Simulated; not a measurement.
Method: DFT PBE, scalar-relativistic, plane waves, PAW. All cells share a 420 eV cutoff and Γ-centred k meshes spaced at most about 0.3 Å⁻¹ (about 0.25 or finer for metals, 2π included). No spin polarisation in the final relaxations.

All energies are static (0 K, no zero-point motion). All come from trial cells, and lower structures may exist.

Question: These unrelaxed guesses for CaZrN are each relaxed within their symmetry. Order them by the energy at which they end, lowest first.
A.

Space group Pmmm (No. 47). a = 3.581 Å, b = 3.618 Å, c = 3.694 Å, α = 90.00°, β = 90.00°, γ = 90.00°
| atom | site | symmetry | x | y | z |
| --- | --- | --- | --- | --- | --- |
| Ca | 1a | mmm | 0.0000 | 0.0000 | 0.0000 |
| Zr | 1h | mmm | 0.5000 | 0.5000 | 0.5000 |
| N | 1f | mmm | 0.5000 | 0.5000 | 0.0000 |

B.

Space group P6_3mc (No. 186). a = 4.015 Å, b = 4.015 Å, c = 7.342 Å, α = 90.00°, β = 90.00°, γ = 120.00°
```
atom  site  symmetry       x       y       z
  Ca    2a       3m. 0.0000  0.0000  0.0096
  Zr    2b       3m. 0.3333  0.6667  0.7773
   N    2b       3m. 0.3333  0.6667  0.2500
```

C.

Space group P4_2/mmc (No. 131). a = 3.733 Å, b = 3.733 Å, c = 7.117 Å, α = 90.00°, β = 90.00°, γ = 90.00°
```tsv
atom	site	symmetry	x	y	z
Ca	2e	-4m2	0.0000	0.0000	0.7500
Zr	2b	mmm.	0.5000	0.5000	0.0000
N	2c	mmm.	0.5000	0.0000	0.5000
```

D.

Space group P6_3/mmc (No. 194). a = 4.138 Å, b = 4.138 Å, c = 7.565 Å, α = 90.00°, β = 90.00°, γ = 120.00°
```tsv
atom	site	symmetry	x	y	z
Ca	2a	-3m.	0.0000	0.0000	0.0000
Zr	2d	-6m2	0.6667	0.3333	0.2500
N	2b	-6m2	0.0000	0.0000	0.2500
```

Answer: B (ends in P6_3mc, 0 meV/atom), D (ends in P6_3/mmc, 32 meV/atom), A (ends in P4/mmm, 132 meV/atom), C (ends in P4_2/mmc, 0.35 eV/atom).

With atoms moved at random, P6_3mc and P6_3/mmc came back. Other cells relaxed within their symmetry can be saddle points. Some candidate types were left out of the draw beforehand, so a known form may be missing.

Run times: 4 of the runs behind this (PBE cell relaxation; inputs of 3 to 6 atoms) needed 33 to 42 s of wall time each, on one thread of Intel Xeon 6975P-C (Granite Rapids). Launch command: `dft run input.yaml --threads 1 --pin off --max-ram 2560MiB --backend cpu --events-out ev --progress --plain --runs-dir out`. The hosts were shared, so the times are rough. The program was a development build.
